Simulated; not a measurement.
BeI2 in the CdI2-type structure (r2SCAN+rVV10 geometry), in the program:

```yaml
crystal:
  lattice:
    - [3.83307, 0.00000, 0.00000]
    - [-1.91654, 3.31954, 0.00000]
    - [0.00000, 0.00000, 6.65761]
  atoms:
    - { symbol: Be, position: [0.00000, 0.00000, 0.00000] }
    - { symbol: I, position: [0.33333, 0.66667, 0.22758] }
    - { symbol: I, position: [0.66667, 0.33333, 0.77242] }
```

G0W0@PBE with 318 empty bands, a screening cutoff of 140 eV and a 6×6×2 mesh (PAW, contour deformation) gives 3.646 eV over the mesh points, from a PBE gap of 2.467 eV; it sums over 336 bands with 337 plane waves in the screening and a wave cutoff of 420 eV. The G0W0 figures hold for the stated bands, cutoff and mesh and aren't extrapolated. (Calculated; spin-unpolarised; the phase may be known or hypothetical.)

Task: Estimate the gap with starting point HSE06.

Result: 3.994 eV (+0.348 eV), from a Kohn-Sham gap of 3.289 eV.

Task: Another run gave a Kohn-Sham gap of 2.440 eV and a G0W0 gap of 3.570 eV, summing over 336 bands with 337 plane waves in the screening and a wave cutoff of 420 eV. What was changed?

Result: Starting point LDA. The Kohn-Sham gap has moved while bands and screening basis stay.

Task: Another run gave a Kohn-Sham gap of 2.467 eV and a G0W0 gap of 3.501 eV, summing over 155 bands with 135 plane waves in the screening and a wave cutoff of 420 eV. What was changed?

Result: Empty bands 137, screening cutoff 80 eV. The counts of bands and plane waves show that both rose or fell; the cutoff follows only within a few eV.

Spin-orbit coupling is left out, which matters wherever the heavy atoms make up the band edges.

Timing: 4 timed runs behind this (inputs of 3 atoms) needed 22 s to 3 min of wall time each, on 2 threads of Intel Xeon 6975P-C (Granite Rapids). Launch command: `dft run input.yaml --threads 2 --pin off --max-ram 3686MiB --backend cpu --events-out ev --progress --plain --runs-dir out`. The hosts were shared, so the times are rough. The program was a development build.
